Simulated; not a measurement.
# Surface calculation: bcc C (100), 3 layers

The slab is cut from the bcc crystal, which needn't be the stable phase, as relaxed on PAW files (6.69 Å³/atom), with 16 Å of vacuum and a dipole correction:

```
C
1.0
     2.37344    0.00000    0.00000
     0.00000    2.37344    0.00000
     0.00000    0.00000   18.37340
C
3
Direct
  0.00000 0.00000 0.43541
  0.50000 0.50000 0.50000
  0.00000 0.00000 0.56459
```

Level of theory: DFT with PBE, scalar-relativistic, in the program; a Γ-centred 17×17×1 k mesh, Fermi–Dirac smearing of 0.05 eV, no spin polarisation. LAPW: all electrons, basis error target 1 meV/atom; PAW: frozen-core files, cutoff 420 eV.

The bulk energy comes from a cell in the slab's orientation on a 17×17×17 mesh. The surface energy is (E(slab) − N·E(bulk))/2A at zero smearing, the mean of both faces; thin slabs carry quantum-size effects.

Real surfaces of this kind reconstruct, which a 1×1 cell forbids.

Task: As cut, the LAPW slab lies -0.087 eV above 3 atoms of bulk. What surface energy is that?

Result: Over two faces of 5.63 Å² it is -7.7 meV/Å², and times 16.02 J/m² per eV/Å² that gives γ = -0.124 J/m².

| method | γ as cut (J/m²) | γ relaxed (J/m²) | Φ as cut (eV) | Φ relaxed (eV) |
| --- | --- | --- | --- | --- |
| LAPW | -0.124 | ? | ? | 6.63 |

Task: Give the missing entry: row "LAPW", column "Φ as cut (eV)".

Result: 5.90.

Task: Give the missing entry: row "LAPW", column "γ relaxed (J/m²)".

Result: -3.574.

Task: How do the spacings between the planes relax?

Result: From the bottom face up: d12 -39.7 % of 1.187 Å, d23 -39.8 % of 1.187 Å.

Task: What changes if the vacuum is set to 9 Å?

Result: LAPW then gives: no gap, work function 6.64 eV; PAW: no gap, work function 6.63 eV. The program warns that the vacuum is too thin.

Task: What changes if the images along the normal are cut off in place of the dipole correction?

Result: LAPW then gives: no gap, work function 6.63 eV; PAW: no gap, work function 6.63 eV.

Run times: 10 timed runs behind this (inputs of 2 to 3 atoms) took 1.8 to 84 s of wall time each (median 14 s), on one thread of Arm Neoverse V2. Launch command: `dft run input.yaml --threads 1 --pin off --max-ram 3584MiB --backend cpu --events-out ev --progress --plain --runs-dir out`. The hosts were shared with other jobs. The program was a development build.
